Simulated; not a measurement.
All numbers below come from DFT PBE, scalar-relativistic, plane waves, PAW, and for the lanthanide a 4f-in-core norm-conserving potential. Settings: cutoff 690 eV, Γ-centred meshes spaced at most about 0.3 Å⁻¹, and about 0.25 Å⁻¹ or finer for metals (2π included), Gaussian smearing. Spin is collinear.

Temperature and zero-point effects are left out.

Two relaxed structures of SmNbS3:

A. (parallel moments up to 1.3 μB)

```yaml
crystal:
  lattice:
    - [4.20926, 0.00000, 0.00000]
    - [0.00000, 4.20926, 0.00000]
    - [0.00000, 0.00000, 7.70938]
  atoms:
    - { symbol: Sm, position: [0.50000, 0.50000, 0.50000] }
    - { symbol: Nb, position: [0.00000, 0.00000, 0.50000] }
    - { symbol: S, position: [0.00000, 0.00000, 0.79142] }
    - { symbol: S, position: [0.00000, 0.00000, 0.20858] }
    - { symbol: S, position: [0.50000, 0.50000, 0.00000] }
```

B. (opposed, unequal moments (Nb +2.8, S -0.3 μB) on the magnetic atoms, averaged by element; signs in the order of the file 0 + − − −)

```yaml
crystal:
  lattice:
    - [5.24014, 0.00000, 0.00000]
    - [0.00000, 5.24014, 0.00000]
    - [0.00000, 0.00000, 5.24014]
  atoms:
    - { symbol: Sm, position: [0.50000, 0.50000, 0.50000] }
    - { symbol: Nb, position: [0.00000, 0.00000, 0.00000] }
    - { symbol: S, position: [0.00000, 0.50000, 0.50000] }
    - { symbol: S, position: [0.50000, 0.00000, 0.50000] }
    - { symbol: S, position: [0.50000, 0.50000, 0.00000] }
```

Question: Which is lower in energy, and by how much?

Answer: B is lower, by 286 meV/atom. A has space group P4/mmm (No. 123), 27.3 Å³/atom and no gap on its mesh; B has the cubic perovskite type, space group Pm-3m (No. 221), 28.8 Å³/atom and no gap. Counting S atoms around Nb and Sm (those within 1.25 times the shortest such distance or 1.15 times the sum of covalent radii, 1.27 where that leaves under three; the shortest distance is added where it exceeds 1.18 times the sum of covalent radii), A has Sm 10 from 3.7 Å, Nb 2 and B has Sm 6, Nb 12 from 3.7 Å. Their magnetic states differ too, which can make part of the margin. The lower one is the more open, so pressure narrows the difference. Even the lower one lies +0.13 eV/atom against the reference forms of the elements (uncorrected), so neither is stable at this level. In A, around Sm lie 4 Nb at 2.98 Å and 10 S at 3.73–3.85 Å; Nb is surrounded by 2 S at 2.25 Å and 4 Sm at 2.98 Å; S on a site of symmetry 4mm is surrounded by 1 Nb at 2.25 Å and 5 S at 3.22–3.38 Å; 1 more site not described. In B, Sm is surrounded by 6 S at 2.62 Å; Nb has 12 S at 3.71 Å; around S lie 2 Sm at 2.62 Å, 4 Nb at 3.71 Å and 8 S at 3.71 Å. Both come from invented guesses. The lowest form computed isn't among them: it has space group P4mm (No. 99), 23.2 Å³/atom and lies 1.31 eV/atom below the best shown. The two hold different spin states, and a Hubbard U can change their order.

The magnetic state reached may not be the lowest. Cells relaxed within their symmetry can be saddle points. Some candidate types were left out of the draw beforehand, so a known form may be missing.

The lanthanide is trivalent by construction, without f bands, f moments or other valences.
